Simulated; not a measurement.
# TiH2: the cost of one run

Program: an electronic-structure code. Level of theory: DFT PBEsol, scalar-relativistic, plane waves, PAW. These are calculated values, not measurements.

1 further run of the same task is left out (it didn't finish).

### Step 1. The structure to begin with

Symmetry: Fm-3m, No. 225, cubic system. Conventional cell: a = 4.409 Å, b = 4.409 Å, c = 4.409 Å, α = 90.00°, β = 90.00°, γ = 90.00°. Ti (site symmetry m-3m) has 8 H at 1.91 Å as nearest neighbours. H (site symmetry -43m) is surrounded by 4 Ti at 1.91 Å.

Structure file:

```
CELL_PARAMETERS angstrom
0.00000 2.20455 2.20455
2.20455 0.00000 2.20455
2.20455 2.20455 0.00000
ATOMIC_POSITIONS crystal
Ti 0.00000 0.00000 0.00000
H 0.25000 0.25000 0.25000
H 0.75000 0.75000 0.75000
```

Source of the structure: the Materials Project (structure only).

(A quick probe on a coarse mesh, which set the mesh and smearing, is not shown.)

### Step 3. Relaxing cell and atoms

Contents of input.yaml:

```yaml
crystal:
  lattice:
    - [0.0, 2.20455209, 2.20455209]
    - [2.20455209, 0.0, 2.20455209]
    - [2.20455209, 2.20455209, 0.0]
  atoms:
    - { symbol: Ti, position: [0.0, 0.0, 0.0] }
    - { symbol: H, position: [0.25, 0.25, 0.25] }
    - { symbol: H, position: [0.75, 0.75, 0.75] }
basis:
  ecutwfc: 420
kpoints:
  mp_grid: { grid: [16, 16, 16] }
hamiltonian:
  xc: pbesol
scf:
  occupations: { method: gaussian, width: 0.1 }
output:
  forces: true
  stress: true
  eigenvalues: true
  write_density: true
  write_potential: true
  elf: true
  volumetric_format: npy
relax:
  adjacent_minimum: "off"
  f_tol: 0.005
  max_steps: 80
  cell: { stress_tol: 0.05 }
```

Command:

```
$ dft run input.yaml --threads 1 --pin off --max-ram 1331MiB --backend cpu --events-out ev --progress --plain --runs-dir out
```

What time and memory should one allow on 1 thread of an x86-64 CPU, shared host?

About 8.5 s, with a peak of 0.37 GiB.
